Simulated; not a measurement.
An input:

```yaml
crystal:
  lattice:
    - [2.5412205524, 0.0, 0.0]
    - [-1.2706102762, 2.200761555, 0.0]
    - [0.0, 0.0, 8.2556526777]
  atoms:
    - { symbol: Mn, position: [1.0, 1.0, 1.0], spin: 0.929 }
    - { symbol: Mn, position: [1.0, 1.0, 0.5], spin: 0.929 }
    - { symbol: Mn, position: [0.3333333333, 0.6666666667, 0.25], spin: -0.848 }
    - { symbol: Mn, position: [0.6666666667, 0.3333333333, 0.75], spin: -0.848 }
hamiltonian:
  xc: rpbe
  pseudopotentials:
    kind: paw
    paw:
      Mn: "pseudopotentials/Mn.paw"
basis:
  ecutwfc: 420
  fft_grid_basis: typed
kpoints:
  mp_grid: { grid: [16, 16, 5], shift: [0, 0, 0] }
magnetization:
  spin_polarized: true
scf:
  occupations: { method: fermi_dirac, width: 0.05 }
  lower_state_search: "off"
output:
  stress: true
```

and its output:

```
Engine: dft, aarch64-unknown-linux-gnu
Pseudopotentials: kind: paw
Pseudopotential: Mn, paw, valence charge 15, recommended cutoff 420 eV (normal) 
Functional definition: RPBE
  parameter kappa = 0.804
  parameter beta = 0.06672455060314922
  exchange = rpbe_x(kappa = kappa, mu = beta*pi^2/3)
  correlation = pbe_c(beta = beta)
Crystal: 4 atoms, lattice volume = 46.171 Å³
Basis set: ecut = 420 eV, 909 PW (Γ)
Bands: 39, of which v1, the nominal top of the filled ones, is band 30 counted from 1 (29 counted from 0)
Symmetry: 24 space group operations
Space group: P63/mmc (ITA 194), of the structure as read, at distance tolerance 3.6e-5 Å
Magnetic group: BNS 194.263 (UNI 1493), of the structure as read, at distance tolerance 3.6e-5 Å
k-points: 90 of 1280
Non-local potential: Mn, projectors of the file, l = 0: 3, l = 1: 2, l = 2: 3, l = 3: 1
PAW form: soft (Blöchl's): semilocal exchange-correlation on the pseudo side does not see the compensation charge
PAW frozen core: Mn, regenerated for the run's functional, and the local potential with it (the file was generated under x = pbe(κ = 0.804, μ = 0.2195149727645171), c = pbe(β = 0.06672455060314922))
PAW one-centre angular grid: Mn, 590 points (default); XC on 64 Gauss nodes
Initial density: superposition of atomic densities (chi_scale 0.1, normalization cell)
Starting moments: Σ|m| = 3.554 μB on 4 of 4 sites
Initial wavefunctions: pseudopotential atomic-orbital guess
Functional: x = rpbe, c = pbe(β = 0.06672455060314922)
SCF iter   1: F=—  HF=-15614.467075 eV  |F-HF|=—  |Δ(HF+E_count)|=         —  Δρ=6.07e-2 (↑6.07e-2 ↓5.99e-2)  dr2=4.33e0  dr2_m=1.65e-1  M=0.111 μB ∫|m|=2.797 μB  β_m=0.30  ethr=3.10e-3  ⟨swp⟩=4.4  Hψ=21782  notcnv=0
SCF iter   2: F=—  HF=-15613.603789 eV  |F-HF|=—  |Δ(HF+E_count)|=   8.63e-1  Δρ=2.58e-2 (↑2.58e-2 ↓2.25e-2)  dr2=7.24e-1  dr2_m=4.31e-2  M=0.085 μB ∫|m|=2.978 μB  β_m=0.30  ethr=3.10e-3  ⟨swp⟩=2.5  Hψ=11975  notcnv=0  defer=180
SCF iter   3: F=—  HF=-15613.553818 eV  |F-HF|=—  |Δ(HF+E_count)|=   5.00e-2  Δρ=3.77e-2 (↑3.57e-2 ↓3.77e-2)  dr2=3.22e0  dr2_m=1.60e-2  M=0.112 μB ∫|m|=3.085 μB  β_m=1.00  ethr=1.21e-3  ⟨swp⟩=2.3  Hψ=10666  notcnv=0  defer=180
SCF iter   4: F=—  HF=-15613.483142 eV  |F-HF|=—  |Δ(HF+E_count)|=   7.07e-2  Δρ=1.73e-2 (↑9.25e-3 ↓1.73e-2)  dr2=3.28e-1  dr2_m=1.34e-2  M=0.082 μB ∫|m|=3.230 μB  β_m=1.00  ethr=1.21e-3  ⟨swp⟩=2.2  Hψ=9532  notcnv=0  defer=143
SCF iter   5: F=—  HF=-15613.480152 eV  |F-HF|=—  |Δ(HF+E_count)|=   2.99e-3  Δρ=3.67e-3 (↑3.67e-3 ↓3.66e-3)  dr2=6.95e-4  dr2_m=5.40e-3  M=0.108 μB ∫|m|=3.350 μB  β_m=1.00  ethr=5.47e-4  ⟨swp⟩=3.4  Hψ=11093  notcnv=0  defer=130
SCF iter   6: F=—  HF=-15613.486671 eV  |F-HF|=—  |Δ(HF+E_count)|=   6.52e-3  Δρ=3.04e-3 (↑2.81e-3 ↓3.04e-3)  dr2=1.43e-3  dr2_m=3.12e-3  M=0.115 μB ∫|m|=3.447 μB  β_m=1.00  ethr=1.16e-6  ⟨swp⟩=2.0  Hψ=12082  notcnv=0  defer=130
SCF iter   7: F=—  HF=-15613.493000 eV  |F-HF|=—  |Δ(HF+E_count)|=   6.33e-3  Δρ=2.31e-3 (↑2.29e-3 ↓2.31e-3)  dr2=2.55e-4  dr2_m=2.15e-3  M=0.120 μB ∫|m|=3.528 μB  β_m=1.00  ethr=1.16e-6  ⟨swp⟩=2.0  Hψ=10359  notcnv=0  defer=130
SCF iter   8: F=—  HF=-15613.497737 eV  |F-HF|=—  |Δ(HF+E_count)|=   4.74e-3  Δρ=2.13e-3 (↑2.08e-3 ↓2.13e-3)  dr2=3.19e-5  dr2_m=1.87e-3  M=0.124 μB ∫|m|=3.602 μB  β_m=0.30  ethr=4.25e-7  ⟨swp⟩=2.0  Hψ=9560  notcnv=0  defer=130
Mixer restart at iter 8: flushing history
spin-set hold released at iteration 8 (site moments contracting): the magnetisation degrees of freedom join the quasi-Newton model from the next iteration; the mixer history was flushed
SCF iter   9: F=—  HF=-15613.503433 eV  |F-HF|=—  |Δ(HF+E_count)|=   5.70e-3  Δρ=3.24e-3 (↑3.24e-3 ↓2.84e-3)  dr2=1.23e-4  dr2_m=3.91e-3  M=0.127 μB ∫|m|=3.656 μB  β_m=0.65  ethr=5.32e-8  ⟨swp⟩=2.0  Hψ=12569  notcnv=0  defer=130
SCF iter  10: F=—  HF=-15613.511118 eV  |F-HF|=—  |Δ(HF+E_count)|=   7.68e-3  Δρ=7.53e-3 (↑1.26e-3 ↓7.53e-3)  dr2=2.58e-2  dr2_m=8.02e-3  M=0.129 μB ∫|m|=3.766 μB  β_m=0.82  ethr=5.32e-8  ⟨swp⟩=2.5  Hψ=13933  notcnv=0  defer=130  recentre
SCF iter  11: F=—  HF=-15613.512636 eV  |F-HF|=—  |Δ(HF+E_count)|=   1.52e-3  Δρ=5.62e-3 (↑5.62e-3 ↓3.78e-3)  dr2=2.15e-3  dr2_m=9.33e-3  M=0.133 μB ∫|m|=3.827 μB  β_m=0.11  ethr=5.32e-8  ⟨swp⟩=2.4  Hψ=13683  notcnv=0  defer=128
SCF iter  12: F=—  HF=-15613.511664 eV  |F-HF|=—  |Δ(HF+E_count)|=   9.72e-4  Δρ=2.19e-3 (↑2.17e-3 ↓2.19e-3)  dr2=9.60e-6  dr2_m=2.01e-3  M=0.129 μB ∫|m|=3.937 μB  β_m=0.05  ethr=5.32e-8  ⟨swp⟩=2.6  Hψ=13110  notcnv=0  defer=128
SCF iter  13: F=—  HF=-15613.516726 eV  |F-HF|=—  |Δ(HF+E_count)|=   5.06e-3  Δρ=3.31e-3 (↑3.31e-3 ↓2.84e-3)  dr2=2.11e-3  dr2_m=3.25e-3  M=0.157 μB ∫|m|=4.032 μB  β_m=0.14  ethr=1.60e-8  ⟨swp⟩=3.0  Hψ=18740  notcnv=0  defer=128
SCF iter  14: F=—  HF=-15613.526018 eV  |F-HF|=—  |Δ(HF+E_count)|=   9.29e-3  Δρ=3.16e-3 (↑3.16e-3 ↓1.35e-3)  dr2=2.29e-3  dr2_m=1.96e-3  M=0.119 μB ∫|m|=4.469 μB  β_m=0.37  ethr=1.60e-8  ⟨swp⟩=3.9  Hψ=20269  notcnv=0  defer=128
SCF iter  15: F=—  HF=-15613.528033 eV  |F-HF|=—  |Δ(HF+E_count)|=   2.01e-3  Δρ=9.34e-4 (↑7.86e-4 ↓9.34e-4)  dr2=4.05e-5  dr2_m=2.93e-4  M=0.120 μB ∫|m|=4.948 μB  β_m=0.49  ethr=1.60e-8  ⟨swp⟩=3.5  Hψ=20273  notcnv=0  defer=132
SCF iter  16: F=—  HF=-15613.528349 eV  |F-HF|=—  |Δ(HF+E_count)|=   3.16e-4  Δρ=4.59e-4 (↑4.59e-4 ↓3.75e-4)  dr2=2.47e-5  dr2_m=6.48e-5  M=0.115 μB ∫|m|=4.786 μB  β_m=0.52  ethr=1.60e-8  ⟨swp⟩=3.0  Hψ=15274  notcnv=0  defer=133
SCF iter  17: F=—  HF=-15613.528356 eV  |F-HF|=—  |Δ(HF+E_count)|=   7.35e-6  Δρ=4.11e-4 (↑3.76e-4 ↓4.11e-4)  dr2=3.89e-6  dr2_m=6.44e-5  M=0.112 μB ∫|m|=4.788 μB  β_m=0.76  ethr=1.60e-8  ⟨swp⟩=2.0  Hψ=11630  notcnv=0  defer=133
SCF iter  18: F=—  HF=-15613.528444 eV  |F-HF|=—  |Δ(HF+E_count)|=   8.76e-5  Δρ=9.61e-4 (↑4.76e-4 ↓9.61e-4)  dr2=1.29e-3  dr2_m=2.64e-5  M=0.107 μB ∫|m|=4.870 μB  β_m=0.51  ethr=6.48e-9  ⟨swp⟩=3.0  Hψ=14315  notcnv=0  defer=133  recentre
SCF iter  19: F=—  HF=-15613.528404 eV  |F-HF|=—  |Δ(HF+E_count)|=   3.99e-5  Δρ=3.08e-4 (↑1.59e-4 ↓3.08e-4)  dr2=5.94e-5  dr2_m=1.52e-5  M=0.109 μB ∫|m|=4.816 μB  β_m=0.56  ethr=6.48e-9  ⟨swp⟩=2.7  Hψ=13708  notcnv=0  defer=133
SCF iter  20: F=—  HF=-15613.528413 eV  |F-HF|=—  |Δ(HF+E_count)|=   9.57e-6  Δρ=9.46e-5 (↑3.92e-5 ↓9.46e-5)  dr2=3.97e-6  dr2_m=1.57e-6  M=0.106 μB ∫|m|=4.831 μB  β_m=0.78  ethr=6.48e-9  ⟨swp⟩=2.4  Hψ=11728  notcnv=0  defer=133
iter 21 did not close the SCF: its close was put off for a magnetic moment that had not settled (scf_convergence_deferred on its scf_iter line)
SCF iter  21: F=-15613.528415 eV  HF=-15613.528415 eV  |F-HF|=1.48e-8  |Δ(HF+E_count)|=   1.27e-6  Δρ=1.33e-5 (↑7.02e-6 ↓1.33e-5)  dr2=4.60e-8  dr2_m=3.18e-8  M=0.105 μB ∫|m|=4.838 μB  β_m=0.81  ethr=1.67e-10  ⟨swp⟩=3.2  Hψ=25944  notcnv=0
SCF iter  22: F=-15613.528415 eV  HF=-15613.528415 eV  |F-HF|=1.78e-8  |Δ(HF+E_count)|=   2.82e-8  Δρ=5.56e-6 (↑4.01e-6 ↓5.56e-6)  dr2=2.47e-8  dr2_m=4.59e-9  M=0.105 μB ∫|m|=4.838 μB  ethr=7.66e-11  ⟨swp⟩=2.4  Hψ=24157  notcnv=0
SCF 1 converged in 22 iterations: F = -15613.528415 eV  dr2 = 2.47e-8
SCF converged after 22 iterations
Magnetization: 0.1047 μB (30.0523 up, 29.9477 down)
Absolute magnetization: 4.8384 μB (∫|ρ↑−ρ↓|, with the PAW one-centre terms)
Spin contamination: 1.4712 ħ² per cell (⟨S²⟩ above its minimum at these occupations)
Per-site moments (μB) at R_I (Å): [(1.1861011163514246, 1.0445570459954001), (1.1861011163514246, 1.0445570459954003), (-1.133267482821513, 1.0445570459954003), (-1.1332674828215135, 1.0445570459954001)]
Free energy (F): -15613.528415 eV
Harris-Foulkes:  -15613.528415 eV  (|F-HF|=1.78e-8)
Internal energy: -15613.490575 eV  (E = F + TS)
E sigma→0 (E₀):  -15613.509495 eV
Entropy (-TS):   -0.037840 eV (-9.460 meV/atom)
Fermi energy:    18.804696 eV
--- Per-component energies (eV) ---
  E_band       = -714.562780
  E_kinetic    = 1225.297988
  E_local      = -6551.132062  (includes V_loc(G=0)·N_el)
  E_nonlocal   = 947.161620
  E_hartree    = 2713.746095
  E_xc         = -460.144882
  E_vxc        = -588.681566  (∫ρ·V_xc dr)
  E_paw        = -5207.066310  (= ΣΔE_a)
  E_vpaw       = -1174.695435  (= ΣTr[D̂ρ^β])
  E_aug_tail   = -0.000035  (compensation charges beyond the density's cutoff)
  E_ewald      = -8281.154238
  E_core_change = -0.198751  (= ΣΔE_core)
  E_smearing   = -0.037840  (= −TS)
  E_closure    = -0.000000  (closes the sum)
  Σ components = -15613.528415   (vs F -15613.528415, Δ=0.00e0)
--- Stress (GPa, compression-positive) ---
       -6.418714       0.000000      -0.000000
        0.000000      -6.418714       0.000000
       -0.000000       0.000000      -5.154665
  P = ⅓ Tr σ = -5.9974 GPa (-59.974 kbar)
```

Launched by

```sh
dft run input.yaml --threads 2 --pin off --max-ram 5120MiB --backend cpu --events-out ev --progress --plain --runs-dir out
```

On 2 threads of Arm Neoverse V1 (shared host) this took about 21 s of wall time and 42 s of CPU time.
